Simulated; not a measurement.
All numbers below come from an electronic-structure code, DFT PBE, scalar-relativistic, plane waves, PAW, and for the lanthanide a 4f-in-core norm-conserving potential. All cells share a 690 eV cutoff and Γ-centred k meshes spaced at most about 0.3 Å⁻¹ (about 0.25 or finer for metals, 2π included). No spin polarisation in the final relaxations.

Temperature and zero-point effects are left out. All come from trial cells, and lower structures may exist.

Task: These unrelaxed guesses for Sm2I are each relaxed within their symmetry. Order them by the energy at which they end, lowest first.
A.

```
Sm I
1.0
     2.36042    1.36279    5.47011
    -2.36042    1.36279    5.47011
     0.00000   -2.72557    5.47011
Sm I
2 1
Direct
  0.14210 0.14210 0.14210
  0.85790 0.85790 0.85790
  0.50000 0.50000 0.50000
```

B.

```
Sm I
1.0
     0.00000    3.72314    3.72314
     3.72314    0.00000    3.72314
     3.72314    3.72314    0.00000
Sm I
2 1
Direct
  0.25000 0.25000 0.25000
  0.75000 0.75000 0.75000
  0.00000 0.00000 0.00000
```

C.

```
Sm I
1.0
     3.45465   -2.02843    0.00000
     3.45465    2.02843    0.00000
    -0.08141    0.00000    6.94099
Sm I
2 1
Cartesian
  4.5394 0.0000 5.0415
  2.2885 0.0000 1.8995
  -0.0407 0.0000 3.4705
```

D.

```
Sm I
1.0
     5.60423    0.00000    0.00000
    -2.80211    4.85340    0.00000
     0.00000    0.00000    3.48165
Sm I
2 1
Direct
  0.33333 0.66667 0.50000
  0.66667 0.33333 0.50000
  0.00000 0.00000 0.00000
```

Result: C (ends in P-3m1, anti-cadmium iodide type, 0 meV/atom), A (ends in R-3m, 254 meV/atom), B (ends in Fm-3m, anti-fluorite type, 0.42 eV/atom), D (ends in P6/mmm, 0.75 eV/atom).

Spin–orbit coupling, which can matter for I, is left out. In P-3m1, R-3m, Fm-3m, P6/mmm an odd number of valence electrons (the lanthanide is held trivalent, its 4f shell in the core) allows no gap without spin; another valence of the lanthanide, a larger cell or a magnetic state could open one. A magnetic state wasn't ruled out in cells without spin, among them P-3m1, R-3m, Fm-3m, P6/mmm. Cells relaxed within their symmetry can be saddle points. Some candidate types were left out of the draw beforehand, so a known form may be missing.

The lanthanide is trivalent by construction, without f bands, f moments or other valences.

Cost: 4 of the runs behind this (PBE cell relaxation; inputs of 3 atoms) needed 3 to 6.5 min of wall time each, on one thread of Intel Xeon at 2.5 GHz (Skylake/Cascade Lake). Launch command: `dft run input.yaml --threads 1 --pin off --max-ram 2560MiB --backend cpu --events-out ev --progress --plain --runs-dir out`. The hosts were shared, and the program was a development build.
